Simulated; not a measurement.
## Ta4In: which arrangement of Ta and In?

All numbers below come from an electronic-structure code, DFT PBE, scalar-relativistic, plane waves, PAW. All cells share a 420 eV cutoff and Γ-centred k meshes spaced about 0.3 Å⁻¹ or finer (0.25 for metals, 2π included). No spin polarisation.

All energies are static (0 K, no zero-point motion). Each row is a relaxed arrangement of Ta and In on shared sites of the bcc type. The column n gives the unlike atoms among the 8 nearest shared sites, averaged over those sites; energies count from the lowest row.

```csv
row,space group,source,atoms,n (of 8),V (Å³/atom),gap on mesh (eV),ΔE (meV/atom)
1,Fmmm (No. 69),invented,5,1.60,18.95,0,16
2,I4/m (No. 87),invented,5,3.20,19.10,0,?
3,R-3m (No. 166),invented,5,3.20,18.93,0,93
4,I4/mmm (No. 139),invented,5,3.20,18.89,0,0
```

The cell of row 2:

```
Ta In
1.0
    -3.69362    3.69362    1.74997
     3.69362   -3.69362    1.74997
     3.69362    3.69362   -1.74997
Ta In
4 1
Direct
  0.40359 0.81022 0.21382
  0.18978 0.40359 0.59337
  0.59641 0.18978 0.78618
  0.81022 0.59641 0.40663
  0.00000 0.00000 0.00000
```

Problem. Estimate the missing energy, and say where the row ranks.

Solution. 28 meV/atom, above row 1 and below row 3. The count n alone doesn't order these rows. Rows 2 and 3 share n and still differ by 65 meV/atom, so farther pairs, strain or a change of electronic state count too. Row 2: Ta has 4 Ta at 2.83 Å, 2 In at 2.97 Å, 3 Ta at 3.00–3.14 Å, 1 In at 3.29 Å and 4 Ta at 3.39–3.50 Å; In has 8 Ta at 2.97 Å, 4 Ta at 3.29 Å and 2 In at 3.50 Å.

For metals, differences of a few meV/atom aren't resolved. These runs have no spin–orbit coupling, which can matter for Ta. Only small cells were tried. Some candidate types were left out of the draw beforehand, so a known form may be missing.

Wall times, where recorded: PBE cell relaxation (10 runs, 5 to 10 atoms), 6.5 s to 2.9 min each on one thread; PBE phonon run, 4.1 min on 3 threads. They ran on AMD EPYC 9R45 (Zen 5). Launch command of the longest: `dft run input.yaml --threads 3 --pin off --max-ram 7680MiB --backend cpu --events-out ev --progress --plain --runs-dir out`. The times give a sense of scale, and aren't a controlled comparison. The hosts were shared with other jobs. The program was a development build.
